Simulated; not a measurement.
# NiF2 (element-swapped structure): how the settings move a single-point run, part 3 of 3

How sensitive is a single-point run of NiF2 (element-swapped structure) to its settings? A reference run comes first, then four runs with altered input.

Reference level DFT PBEsol, plane waves, PAW, scalar-relativistic, collinear spin. The steps go on from the part before.

**5. Variant: xc lda**

Input file input.yaml:

```yaml
crystal:
  lattice:
    - [4.72051069, 0.0, 0.0]
    - [0.0, 4.72051069, 0.0]
    - [0.0, 0.0, 3.10303562]
  atoms:
    - { symbol: Ni, position: [0.0, 0.0, 0.0], spin: 1.6 }
    - { symbol: Ni, position: [0.5, 0.5, 0.5], spin: -1.6 }
    - { symbol: F, position: [0.304, 0.304, 0.0] }
    - { symbol: F, position: [0.696, 0.696, 0.0] }
    - { symbol: F, position: [0.804, 0.196, 0.5] }
    - { symbol: F, position: [0.196, 0.804, 0.5] }
kpoints:
  mp_grid: { grid: [4, 4, 6], shift: [0, 0, 0] }
magnetization:
  spin_polarized: true
scf:
  occupations: { method: gaussian, width: 0.0179 }
hamiltonian:
  pseudopotentials: { kind: paw }
  xc: lda
basis:
  ecutwfc: 420
output:
  forces: true
  stress: true
  eigenvalues: true
  write_density: true
  write_potential: true
  elf: true
  volumetric_format: npy
```

On the command line:

```console
> dft run input.yaml --threads 1 --pin off --max-ram 2560MiB --backend cpu --events-out ev --progress --plain --runs-dir out
```

Output:

```text
Warning: RAYON_NUM_THREADS=1 ignored (pool sized by the plan → 1); use --threads N
Engine: dft, x86_64-unknown-linux-gnu
Pseudopotentials: kind: paw
Pseudopotential: Ni, paw, valence charge 18, recommended cutoff 420 eV (normal), Ni.paw
Pseudopotential: F, paw, valence charge 7, recommended cutoff 420 eV (normal), F.paw
Functional definition: SPW92
  exchange = slater_x
  correlation = pw_c
Crystal: 6 atoms, lattice volume = 69.146 Å³
Basis set: ecut = 420 eV, 1363 PW (Γ)
Bands: 41, of which v1, the nominal top of the filled ones, is band 32 counted from 1 (31 counted from 0)
Symmetry: 8 space group operations
Space group: Cmmm (ITA 65), of the structure as read, at distance tolerance 4.1e-5 Å
Magnetic group: BNS 136.498 (UNI 1158), of the structure as read, at distance tolerance 4.1e-5 Å
k-points: 28 of 96
Non-local potential: Ni, projectors of the file, l = 0: 3, l = 1: 2, l = 2: 3, l = 3: 1
Non-local potential: F, projectors of the file, l = 0: 2, l = 1: 2, l = 2: 1
PAW form: soft (Blöchl's): semilocal exchange-correlation on the pseudo side does not see the compensation charge
PAW frozen core: Ni, regenerated for the run's functional, and the local potential with it (the file was generated under x = pbe(κ = 0.804, μ = 0.2195149727645171), c = pbe(β = 0.06672455060314922))
PAW frozen core: F, regenerated for the run's functional, and the local potential with it (the file was generated under x = pbe(κ = 0.804, μ = 0.2195149727645171), c = pbe(β = 0.06672455060314922))
PAW one-centre angular grid: Ni, 590 points (default); XC on 64 Gauss nodes
PAW one-centre angular grid: F, 110 points (default); XC on 64 Gauss nodes
Initial density: superposition of atomic densities (chi_scale 0.1, normalization cell, long waves kept (reshape's long-wave potential 0.03 eV rms))
Starting moments: Σ|m| = 3.2 μB on 2 of 6 sites
Starting magnetic order: altermagnet, d-wave, planar spin-momentum locking; spin-degenerate planes through Γ normal to [0 1 0], [1 0 0] of the run's lattice
Initial wavefunctions: pseudopotential atomic-orbital guess
Functional: x = slater, c = lda
SCF iter   1: F=—  HF=-14732.333591 eV  |F-HF|=—  |Δ(HF+E_count)|=         —  Δρ=2.77e-1 (↑2.77e-1 ↓2.77e-1)  dr2=1.33e2  dr2_m=9.49e0  M=-0.001 μB ∫|m|=0.178 μB  β_m=0.30  ethr=3.10e-3  ⟨swp⟩=5.7  Hψ=8703  notcnv=0
Mixer restart at iter 1: flushing history
preconditioner: auto → Resta (q_TF=auto, 2.693 Å⁻¹)  ε∞=5.8  [insulator: Δε(μ)=0.018 eV  Ē_g=14.133 eV  σ=0.018 eV  W_gap=0.51  n_scr=22 (ndim 8)  ℏωp=30.9 eV  f_vac=0.087  D(μ)=6.50/eV (n_scr^D=72)  ε∞_Penn≈5.8]
spin=Collinear: Resta preconditioning applied to the charge; magnetization (m = ρ↑ − ρ↓) channel mixes plain (no charge-response kernel on spin).
SCF iter   2: F=—  HF=-14721.827581 eV  |F-HF|=—  |Δ(HF+E_count)|=    1.05e1  Δρ=6.71e-2 (↑6.71e-2 ↓6.71e-2)  dr2=1.93e0  dr2_m=1.64e0  M=0.000 μB ∫|m|=3.241 μB  β_m=0.29  ethr=3.10e-3  ⟨swp⟩=4.0  Hψ=5902  notcnv=0  defer=198
SCF iter   3: F=—  HF=-14720.521000 eV  |F-HF|=—  |Δ(HF+E_count)|=    1.31e0  Δρ=4.78e-2 (↑4.78e-2 ↓4.78e-2)  dr2=1.63e0  dr2_m=8.37e-1  M=0.000 μB ∫|m|=3.228 μB  β_m=0.65  ethr=3.01e-3  ⟨swp⟩=2.4  Hψ=3574  notcnv=0  defer=182
SCF iter   4: F=—  HF=-14719.875988 eV  |F-HF|=—  |Δ(HF+E_count)|=   6.45e-1  Δρ=2.10e-2 (↑2.10e-2 ↓2.10e-2)  dr2=4.40e-1  dr2_m=4.34e-2  M=0.000 μB ∫|m|=3.534 μB  β_m=0.65  ethr=2.55e-3  ⟨swp⟩=3.1  Hψ=4217  notcnv=0  defer=184
SCF iter   5: F=—  HF=-14719.765432 eV  |F-HF|=—  |Δ(HF+E_count)|=   1.11e-1  Δρ=8.76e-3 (↑8.76e-3 ↓8.75e-3)  dr2=6.08e-2  dr2_m=2.42e-2  M=0.000 μB ∫|m|=3.513 μB  β_m=0.78  ethr=6.87e-4  ⟨swp⟩=2.8  Hψ=3574  notcnv=0  defer=184
SCF iter   6: F=—  HF=-14719.768295 eV  |F-HF|=—  |Δ(HF+E_count)|=   2.86e-3  Δρ=3.37e-3 (↑3.32e-3 ↓3.37e-3)  dr2=5.79e-3  dr2_m=5.24e-3  M=0.000 μB ∫|m|=3.514 μB  β_m=0.73  ethr=9.50e-5  ⟨swp⟩=2.3  Hψ=3545  notcnv=0  defer=184
SCF iter   7: F=—  HF=-14719.767656 eV  |F-HF|=—  |Δ(HF+E_count)|=   6.40e-4  Δρ=1.55e-3 (↑1.55e-3 ↓1.48e-3)  dr2=1.47e-3  dr2_m=1.12e-3  M=0.000 μB ∫|m|=3.516 μB  β_m=0.87  ethr=9.05e-6  ⟨swp⟩=2.0  Hψ=3004  notcnv=0  defer=184
SCF iter   8: F=—  HF=-14719.767600 eV  |F-HF|=—  |Δ(HF+E_count)|=   5.58e-5  Δρ=2.55e-4 (↑1.91e-4 ↓2.55e-4)  dr2=9.22e-5  dr2_m=2.22e-6  M=0.000 μB ∫|m|=3.514 μB  β_m=0.83  ethr=2.30e-6  ⟨swp⟩=2.1  Hψ=3297  notcnv=0  defer=184
SCF iter   9: F=—  HF=-14719.767616 eV  |F-HF|=—  |Δ(HF+E_count)|=   1.59e-5  Δρ=2.90e-4 (↑2.26e-4 ↓2.90e-4)  dr2=1.15e-4  dr2_m=1.52e-6  M=0.000 μB ∫|m|=3.515 μB  β_m=0.83  ethr=1.44e-7  ⟨swp⟩=2.0  Hψ=4176  notcnv=0  defer=184
SCF iter  10: F=—  HF=-14719.767591 eV  |F-HF|=—  |Δ(HF+E_count)|=   2.49e-5  Δρ=3.68e-5 (↑3.68e-5 ↓2.22e-5)  dr2=2.10e-6  dr2_m=2.44e-7  M=0.000 μB ∫|m|=3.515 μB  β_m=0.91  ethr=1.44e-7  ⟨swp⟩=2.0  Hψ=3191  notcnv=0  defer=184
SCF iter  11: F=—  HF=-14719.767592 eV  |F-HF|=—  |Δ(HF+E_count)|=   4.37e-7  Δρ=9.66e-6 (↑9.66e-6 ↓8.95e-6)  dr2=1.78e-7  dr2_m=4.64e-9  M=0.000 μB ∫|m|=3.515 μB  β_m=0.93  ethr=3.28e-9  ⟨swp⟩=2.5  Hψ=3554  notcnv=0  defer=184
SCF iter  12: F=—  HF=-14719.767592 eV  |F-HF|=—  |Δ(HF+E_count)|=   2.49e-8  Δρ=9.31e-6 (↑7.99e-6 ↓9.31e-6)  dr2=1.23e-7  dr2_m=1.00e-9  M=0.000 μB ∫|m|=3.515 μB  β_m=0.75  ethr=2.78e-10  ⟨swp⟩=2.0  Hψ=3499  notcnv=0  defer=184
SCF iter  13: F=-14719.767592 eV  HF=-14719.767592 eV  |F-HF|=6.03e-9  |Δ(HF+E_count)|=   2.80e-8  Δρ=3.03e-6 (↑3.03e-6 ↓1.94e-6)  dr2=7.36e-9  dr2_m=1.09e-9  M=0.000 μB ∫|m|=3.515 μB  ethr=1.56e-10  ⟨swp⟩=13.2  Hψ=14851  notcnv=0
SCF 1 converged in 13 iterations: F = -14719.767592 eV  dr2 = 7.36e-9
SCF converged after 13 iterations
Magnetization: 0.0000 μB (32.0000 up, 32.0000 down)
Absolute magnetization: 3.5181 μB (∫|ρ↑−ρ↓|, with the PAW one-centre terms)
Spin contamination: 1.7837 ħ² per cell (⟨S²⟩ above its minimum at these occupations)
Per-site moments (μB) at R_I (Å): [(1.5323511068359008, 0.8371466039862973), (-1.5323543359025575, 0.8371466039862973), (-0.05110340063665249, 0.8371466039862973), (-0.051103400636652425, 0.8371466039862974), (0.051105063925993004, 0.8371466039862973), (0.051105063925992976, 0.8371466039862973)]
Free energy (F): -14719.767592 eV
Harris-Foulkes:  -14719.767592 eV  (|F-HF|=6.03e-9)
Internal energy: -14719.767592 eV  (E = F + TS)
E sigma→0 (E₀):  -14719.767592 eV
Fermi energy:    6.493595 eV
--- Per-component energies (eV) ---
  E_band       = -1089.155413
  E_kinetic    = 1365.118935
  E_local      = -11435.100695  (includes V_loc(G=0)·N_el)
  E_nonlocal   = 1596.368940
  E_hartree    = 4660.962067
  E_xc         = -470.988160
  E_vxc        = -609.544459  (∫ρ·V_xc dr)
  E_paw        = -3881.934085  (= ΣΔE_a)
  E_vpaw       = -1327.937938  (= ΣTr[D̂ρ^β])
  E_aug_tail   = 0.009478  (compensation charges beyond the density's cutoff)
  E_ewald      = -6555.525320
  E_core_change = 1.321248  (= ΣΔE_core)
  E_smearing   = -0.000000  (= −TS)
  E_closure    = 0.000000  (closes the sum)
  Σ components = -14719.767592   (vs F -14719.767592, Δ=0.00e0)
--- Forces (eV/Å), atoms counted from 1 ---
  atom   1  Ni    -0.00000000    -0.00000000     0.00000000
  atom   2  Ni     0.00000000     0.00000000     0.00000000
  atom   3  F      0.06652282     0.06652282     0.00000000
  atom   4  F     -0.06652282    -0.06652282     0.00000000
  atom   5  F      0.06650824    -0.06650824     0.00000000
  atom   6  F     -0.06650824     0.06650824     0.00000000
  max |Σ_I F_I| component: 0.00e0 eV/Å
--- Stress (GPa, compression-positive) ---
      -12.211839      -0.000019       0.000000
       -0.000019     -12.211839       0.000000
        0.000000       0.000000     -14.462621
  P = ⅓ Tr σ = -12.9621 GPa (-129.621 kbar)
--- Band table (eV; the first three rows and the last of 56) ---
  k-point 0 ↑: bands = ["-97.0092", "-95.1124", "-57.9179", "-57.7650", "-57.7405", "-56.0350", "-55.9570", "-55.9181", "-17.1394", "-16.4015", "-16.3452", "-16.3069", "-1.4214", "-0.1645", "0.4921", "0.4993", "1.0338", "1.0403", "1.0852", "1.2228", "2.3173", "2.7851", "2.8109", "3.1745", "4.3912", "4.5678", "4.6510", "4.8398", "5.1356", "5.7038", "6.0816", "6.1594", "7.4552", "7.4922", "9.0226", "14.6675", "14.7365", "15.5060", "17.7743", "18.7131", "19.7379"]
  k-point 1 ↑: bands = ["-97.0091", "-95.1123", "-57.9202", "-57.7648", "-57.7402", "-56.0375", "-55.9568", "-55.9177", "-17.0456", "-16.3943", "-16.3500", "-16.2983", "-1.2141", "-0.1016", "0.3489", "0.6969", "0.7488", "0.8342", "1.2796", "1.3927", "1.6938", "2.5483", "2.5745", "3.0691", "4.5678", "4.6758", "4.7048", "4.8033", "5.0864", "5.8275", "5.9994", "6.0916", "7.3041", "7.3364", "9.8706", "15.3956", "15.4700", "15.6384", "17.9090", "18.8002", "18.9599"]
  k-point 2 ↑: bands = ["-97.0089", "-95.1120", "-57.9248", "-57.7645", "-57.7397", "-56.0428", "-55.9565", "-55.9171", "-16.8155", "-16.3996", "-16.3801", "-16.2812", "-0.7062", "-0.0424", "0.2421", "0.3745", "0.6689", "0.6782", "1.2403", "1.3119", "1.4172", "2.1822", "2.2160", "2.6677", "4.5812", "4.7862", "4.9246", "4.9456", "4.9866", "5.8879", "5.9381", "5.9657", "7.0789", "7.1236", "11.7724", "15.5162", "16.9961", "17.0592", "17.5147", "18.1773", "18.3667"]
  k-point 27 ↓: bands = ["-97.0087", "-95.1119", "-57.9271", "-57.7644", "-57.7393", "-56.0455", "-55.9563", "-55.9168", "-16.5656", "-16.4725", "-16.4090", "-16.3091", "-0.8538", "-0.7758", "0.0362", "0.0754", "0.5422", "0.8727", "0.9816", "1.1977", "2.4926", "2.5005", "2.5827", "2.5880", "4.6118", "4.7153", "4.8517", "4.9377", "5.3252", "5.7618", "5.8108", "5.8624", "7.0034", "7.2258", "14.2421", "14.4895", "16.1446", "16.1674", "17.2249", "17.2347", "17.3281"]
```

Wall time 9.9 s (1 thread of Intel Xeon Platinum 8488C (Sapphire Rapids), shared host); peak memory 0.49 GiB.

Total energies don't compare across a change of functional; the pressure goes from -6.5 to -13.0 GPa, the gap on the mesh goes from 1.05 to 0.67 eV, the absolute moment goes from 3.63 to 3.52 μB and the largest force goes from 0.04 to 0.09 eV/Å. At this fixed cell a lower pressure means that this functional prefers a smaller volume than the reference.

**6. A further run, with the input changed**

Input file input.yaml:

```yaml
crystal:
  lattice:
    - [4.72051069, 0.0, 0.0]
    - [0.0, 4.72051069, 0.0]
    - [0.0, 0.0, 3.10303562]
  atoms:
    - { symbol: Ni, position: [0.0, 0.0, 0.0], spin: 1.6 }
    - { symbol: Ni, position: [0.5, 0.5, 0.5], spin: -1.6 }
    - { symbol: F, position: [0.304, 0.304, 0.0] }
    - { symbol: F, position: [0.696, 0.696, 0.0] }
    - { symbol: F, position: [0.804, 0.196, 0.5] }
    - { symbol: F, position: [0.196, 0.804, 0.5] }
kpoints:
  mp_grid: { grid: [4, 4, 6], shift: [0, 0, 0] }
magnetization:
  spin_polarized: true
scf:
  occupations: { method: gaussian, width: 0.0179 }
  max_iter: 1
hamiltonian:
  pseudopotentials: { kind: paw }
  xc: pbesol
basis:
  ecutwfc: 420
output:
  forces: true
  stress: true
  eigenvalues: true
```

On the command line:

```console
> dft run input.yaml --threads 1 --pin off --max-ram 2560MiB --backend cpu --events-out ev --progress --plain --runs-dir out
```

Output:

```text
Warning: RAYON_NUM_THREADS=1 ignored (pool sized by the plan → 1); use --threads N
Engine: dft, x86_64-unknown-linux-gnu
Pseudopotentials: kind: paw
Pseudopotential: Ni, paw, valence charge 18, recommended cutoff 420 eV (normal), Ni.paw
Pseudopotential: F, paw, valence charge 7, recommended cutoff 420 eV (normal), F.paw
Functional definition: PBEsol
  exchange = pbesol_x
  correlation = pbesol_c
Crystal: 6 atoms, lattice volume = 69.146 Å³
Basis set: ecut = 420 eV, 1363 PW (Γ), exchange–correlation on 64×64×48 points (8 copies of the dense FFT grid, shifted against one another)
Bands: 41, of which v1, the nominal top of the filled ones, is band 32 counted from 1 (31 counted from 0)
Symmetry: 8 space group operations
Space group: Cmmm (ITA 65), of the structure as read, at distance tolerance 4.1e-5 Å
Magnetic group: BNS 136.498 (UNI 1158), of the structure as read, at distance tolerance 4.1e-5 Å
k-points: 28 of 96
Non-local potential: Ni, projectors of the file, l = 0: 3, l = 1: 2, l = 2: 3, l = 3: 1
Non-local potential: F, projectors of the file, l = 0: 2, l = 1: 2, l = 2: 1
PAW form: soft (Blöchl's): semilocal exchange-correlation on the pseudo side does not see the compensation charge
PAW frozen core: Ni, regenerated for the run's functional, and the local potential with it (the file was generated under x = pbe(κ = 0.804, μ = 0.2195149727645171), c = pbe(β = 0.06672455060314922))
PAW frozen core: F, regenerated for the run's functional, and the local potential with it (the file was generated under x = pbe(κ = 0.804, μ = 0.2195149727645171), c = pbe(β = 0.06672455060314922))
PAW one-centre angular grid: Ni, 590 points (default); XC on 64 Gauss nodes
PAW one-centre angular grid: F, 110 points (default); XC on 64 Gauss nodes
Initial density: superposition of atomic densities (chi_scale 0.1, normalization cell, long waves kept (reshape's long-wave potential 0.03 eV rms))
Starting moments: Σ|m| = 3.2 μB on 2 of 6 sites
Starting magnetic order: altermagnet, d-wave, planar spin-momentum locking; spin-degenerate planes through Γ normal to [0 1 0], [1 0 0] of the run's lattice
Initial wavefunctions: pseudopotential atomic-orbital guess
Functional: x = pbesol(κ = 0.804, μ = 0.12345679012345678), c = pbesol(β = 0.046)
SCF iter   1: F=—  HF=-14822.309490 eV  |F-HF|=—  |Δ(HF+E_count)|=         —  Δρ=2.77e-1 (↑2.77e-1 ↓2.77e-1)  dr2=1.32e2  dr2_m=9.28e0  M=-0.000 μB ∫|m|=0.211 μB  β_m=0.30  ethr=3.10e-3  ⟨swp⟩=5.1  Hψ=21719  notcnv=0
Mixer restart at iter 1: flushing history
preconditioner: auto → Resta (q_TF=auto, 2.693 Å⁻¹)  ε∞=5.7  [insulator: Δε(μ)=0.030 eV  Ē_g=14.234 eV  σ=0.018 eV  W_gap=0.76  n_scr=22 (ndim 8)  ℏωp=30.9 eV  f_vac=0.087  D(μ)=4.91/eV (n_scr^D=46)  ε∞_Penn≈5.7]
spin=Collinear: Resta preconditioning applied to the charge; magnetization (m = ρ↑ − ρ↓) channel mixes plain (no charge-response kernel on spin).
Error: did not converge after 1 iterations: dr2 = 1.32e2 (threshold 1.00e-7), under the density mixer `msr1`, which `scf.mixing.algorithm: auto` chose by the deck's other keys (type `scf.mixing.algorithm: msr1` to keep it); raise `scf.max_iter`, which need not help a stalled SCF, or adjust the mixing (`scf.mixing`) or, under a smearing, its width (`scf.occupations.width`, in either direction: another width is another result); this SCF holds its density and magnetisation to the symmetry operations that it keeps, and cannot end on a state that breaks one of them: if the state sought breaks one, re-run with `crystal.symmetry.detect: false`, without `crystal.symmetry.time_reversal: true`, on a non-collinear deck whose state breaks time reversal, with `crystal.symmetry.time_reversal: false` beside it (there exact exchange or a DFT+U term alone can polarise the run; a magnetic state wants starting moments), where the deck allows it (that run may end on another state, and need not converge either); the iterations of this SCF solved its open shells (`scf.mixing.spin_hold`): under `scf.lower_state_search: off` none does, but the run then seeks no lower state either and can end higher; this run sums exchange and correlation on more points than the dense box has (`basis.xc_grid`), where a deck that converges on the dense box may not converge: try another level (where the key is left out runs that use forces, runs that use the stress, dielectric runs by a finite field, finite-displacement phonons, runs of phonons.displacement_patterns under a GGA or a meta-GGA, phonons by method: dfpt, dielectric runs by the response, runs on support functions, runs on PAW files under a meta-GGA or a hybrid on one, runs at kind: all_electron or under a hybrid on a GGA, runs under a text's formulas of a gradient, and runs on PAW files that evaluate rPW86 or Becke's exchange or LYP's correlation can take a finer level, which can go by the root key accuracy; a number is taken as typed), or, where it is served, `1`, the dense box, on which forces and the stress change with where the atoms sit on the grid; a lower level also moves a field's Born charges, by the response (dielectric, § Limitations, in the input reference) or by a finite field; under a meta-GGA, try another mixer (`scf.mixing.algorithm: anderson` or `broyden`); mind that the stability of the state on which such a run converges can go unchecked at the default of `scf.lower_state_search`; see `basis.xc_grid`, Limitations — the other mixer that `auto` picks from is left to try (`scf.mixing.algorithm: broyden`); it can need more iterations, either can converge an SCF that the other leaves open, and the two can end on different states; the input reference at `scf.mixing.algorithm` says more, and from which start to try it
```

It took 2.5 s on 1 thread of Intel Xeon Platinum 8488C (Sapphire Rapids), shared host; peak memory 0.43 GiB.

Convergence of the two runs. The quantity is the density residual dr2, in eV.

| cycle | this run | the reference |
| --- | --- | --- |
| 1 | 132 | 132 |
| 2 | - | 1.94 |
| 3 | - | 1.58 |
| 4 | - | 0.487 |
| 5 | - | 0.0724 |
| 6 | - | 0.00714 |
| 8 | - | 3.2e-5 |
| 9 | - | 2.0e-5 |
| 10 | - | 1.5e-5 |
| 11 | - | 3.7e-7 |
| 12 | - | 1.1e-7 |
| 13 | - | 2.7e-8 |

**7. What went wrong**

The SCF did not converge in 1 cycle. The density residual dr2 stood at 132 eV (threshold 1.0e-7). Nothing that it prints is a result.

In the input, scf.max_iter is 1. The cap on SCF cycles is too low for this system: the loop was cut off before the input and output densities agreed.

The cure: delete scf.max_iter (the default then holds).

**8. Comparison**

This closing draws on all 3 parts.

| run | ending | energy change | pressure (GPa) | gap (eV) | abs. moment (μB) | force (eV/Å) | cycles | time |
| --- | --- | --- | --- | --- | --- | --- | --- | --- |
| reference | converged | 0 | -6.5 | 1.05 | 3.63 | 0.04 | 13 | 9.1 s |
| 1: hubbard.sites [{species: Ni, l: d, u_eff: 3.0}], hubbard.double_counting fll, ecutwfc 350 eV, xc_grid 4 | converged | +227.0 meV/atom (U changed: no physical gain or loss) | -4.7 | 3.11 | 3.81 | 0.04 | 14 | 8.5 s |
| 2: hubbard.sites [{species: Ni, l: d, u_eff: 5.0}], hubbard.double_counting fll | converged | +219.8 meV/atom (U changed: no physical gain or loss) | -3.8 | 4.24 | 3.84 | 0.02 | 14 | 15 s |
| 3: xc lda | converged | not comparable | -13.0 | 0.67 | 3.52 | 0.09 | 13 | 9.9 s |
| 4: max_iter 1 | not converged | - | - | - | - | - | - | 2.5 s |

Times don't compare one to one where runs were asked for different outputs or read a saved state (see the inputs); cycles may leave out searches for a lower state.

Residual by cycle in the longest SCF loop of each run; runs are numbered as in the table. The quantity is the density residual dr2, in eV.

| cycle | reference | run 1 | run 2 | run 3 | run 4 |
| --- | --- | --- | --- | --- | --- |
| 1 | 132 | 195 | 195 | 133 | 132 |
| 2 | 1.94 | 3.31 | 5.5 | 1.93 | - |
| 3 | 1.58 | 1.02 | 1.65 | 1.63 | - |
| 5 | 0.0724 | 0.0869 | 0.299 | 0.0608 | - |
| 6 | 0.00714 | 0.0704 | 0.0972 | 0.00579 | - |
| 7 | 0.00175 | 0.00598 | 0.0392 | 0.00147 | - |
| 8 | 3.2e-5 | 2.5e-4 | 0.0495 | 9.2e-5 | - |
| 9 | 2.0e-5 | 5.6e-5 | 0.00206 | 1.2e-4 | - |
| 10 | 1.5e-5 | 1.3e-5 | 5.3e-4 | 2.1e-6 | - |
| 12 | 1.1e-7 | 6.8e-7 | 5.0e-6 | 1.2e-7 | - |
| 13 | 2.7e-8 | 1.1e-7 | 1.5e-6 | 7.4e-9 | - |
| 14 | - | 5.1e-9 | 7.0e-8 | - | - |

Run 1 ran under the cutoff that the potentials recommend, as the log warns, so basis error is mixed into its values. A changed U is a change of model: its shifts are not errors of convergence. 1 of the 4 altered inputs did not end normally.

Caveats on the reference run: its magnetic state comes from one start and may not be the lowest; the structure is made up and not relaxed.
